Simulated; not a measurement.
**Equation of state of germanium, simple cubic**

Theory: DFT, revPBE, plane waves (420 eV) with PAW, scalar-relativistic. The PAW files were generated under PBE, with cores re-solved for the functional.

The cell is scaled uniformly from the relaxed one, with fractional coordinates and shape fixed. Energies are extrapolated to zero smearing, pressures are those at the given smearing. Magnetic state: spin not included.

| V (Å³/atom) | E − E₀ (meV/atom) | P (GPa) |
| --- | --- | --- |
| 17.906 | 72.0 | 10.90 |
| 18.720 | 28.9 | 6.35 |
| 19.533 | 6.3 | 2.75 |
| 20.347 | 0.0 | -0.11 |
| 21.161 | 6.8 | -2.38 |
| 21.975 | 23.8 | -4.19 |
| 22.789 | 49.2 | -5.63 |

Task: Fit a third-order Birch-Murnaghan equation.

Result: V₀ = 20.30 Å³/atom, B₀ = 64 GPa, B₀′ = 4.7.

Run times: 7 timed runs behind this (revPBE equation of state) needed 0.72 to 0.8 s of wall time each (median 0.78 s), on 2 threads (processor not recorded). The program was a development build.
